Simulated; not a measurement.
# EuZn (CsCl type): zero-pressure volume and bulk modulus with revPBE + D3(BJ)

The task here is to estimate one member of a computed series from the others.

Method: DFT revPBE + D3(BJ) with U = 6 eV on Eu 4f, scalar-relativistic, plane waves, PAW.

1 further run of the same task is left out (set aside as unsound or not needed).

### The structure to begin with

The structure is cubic, space group Pm-3m (No. 221). Conventional cell: a = 3.808 Å, b = 3.808 Å, c = 3.808 Å, α = 90.00°, β = 90.00°, γ = 90.00°. Eu (site symmetry m-3m) is surrounded by 8 Zn at 3.30 Å. Zn (site symmetry m-3m) has 8 Eu at 3.30 Å as nearest neighbours.

Coordinates:

```cif
data_structure
_symmetry_space_group_name_H-M 'P 1'
_symmetry_Int_Tables_number 1
_cell_length_a 3.8080
_cell_length_b 3.8080
_cell_length_c 3.8080
_cell_angle_alpha 90.000
_cell_angle_beta 90.000
_cell_angle_gamma 90.000
_cell_volume 55.22
loop_
_atom_site_label
_atom_site_type_symbol
_atom_site_fract_x
_atom_site_fract_y
_atom_site_fract_z
_atom_site_occupancy
Eu1 Eu 0.00000 0.00000 0.00000 1
Zn1 Zn 0.50000 0.50000 0.50000 1
```

This cell comes from an earlier session at PBE+U (U_eff = 6 eV on Eu 4f): 27.610 Å³/atom at 0.10 GPa, on a 8×8×8 mesh, metallic, moments in the atoms' spheres Eu 6.96 μB.

Set-up of the first run:

File input.yaml:

```yaml
crystal:
  lattice:
    - [3.8079979286, 0.0, 0.0]
    - [0.0, 3.8079979286, 0.0]
    - [0.0, 0.0, 3.8079979286]
  atoms:
    - { symbol: Eu, position: [0.0, 0.0, 0.0], spin: 7.65 }
    - { symbol: Zn, position: [0.5, 0.5, 0.5] }
basis:
  ecutwfc: 420
  ecutrho_ratio: 4
kpoints:
  mp_grid: { grid: [8, 8, 8] }
hamiltonian:
  xc: revpbe
  dispersion: d3bj
  hubbard: { sites: [{ species: Eu, l: f, u_eff: 6.0 }] }
scf:
  occupations: { method: gaussian, width: 0.05 }
  lower_state_search: "off"
output:
  forces: true
  stress: true
  eigenvalues: true
  populations: true
  hubbard: { sites: [{ species: Eu, l: f }] }
magnetization:
  spin_polarized: true
checkpoint:
  read: start.run
  write: ck
  compress: false
  write_wavefunctions: false
  write_every: 100000
```

start.run holds the state of a PBE+U run on this cell.

Started as:

```sh
$ dft run input.yaml --threads 4 --pin off --max-ram 6144MiB --backend cpu --events-out ev --progress --plain --runs-dir out
```

Among the steps run: At the given cell; Stepping to 27.264 Å³/atom; Stepping to 25.850 Å³/atom; Volume × 0.98 of the new zero; Volume × 1.02 of the new zero; Volume × 0.96 of the new zero; Volume × 1.04 of the new zero.

One of the session's tables, all rows but one given; the rest of the session is left out.

```
volume (Å³/atom)  energy (meV/atom)  pressure (GPa)
          24.816               4.83            1.51
          25.333                  ?               ?
          25.850               0.00            0.02
          26.367               0.98           -0.62
          26.884               3.92           -1.18
```

Estimate the missing values for volume (Å³/atom) = 25.333.

Worked estimate for «energy (meV/atom)». A straight line through the neighbours (24.816, 4.83) and (25.850, 0.00) gives 4.83 + (0.00 − 4.83) × (25.333 − 24.816) / (25.850 − 24.816) = 2.42; a parabola fitted to 3 rows on both sides gives 1.28.

The run gave: energy (meV/atom): 1.20; pressure (GPa): 0.73. In «energy (meV/atom)» the line misses by +1.22 and the parabola by +0.08.

volume (Å³/atom), energy (meV/atom) and a bar:
```
    24.82        4.8 ##############################
    25.33        1.2 #######
    25.85        0.0 
    26.37        1.0 ######
    26.88        3.9 ########################
```

Caveats from the session: Warnings in the runs' records: filled band counts differ across k points.

Cost: 8 of the runs behind this (inputs of 2 atoms) took 2 to 3.5 s of wall time each (median 3.2 s), on 4 threads of Arm Neoverse V2. For example: PBE+U single point, 2.4 s. The hosts were shared, so the times are rough. The program was a development build.
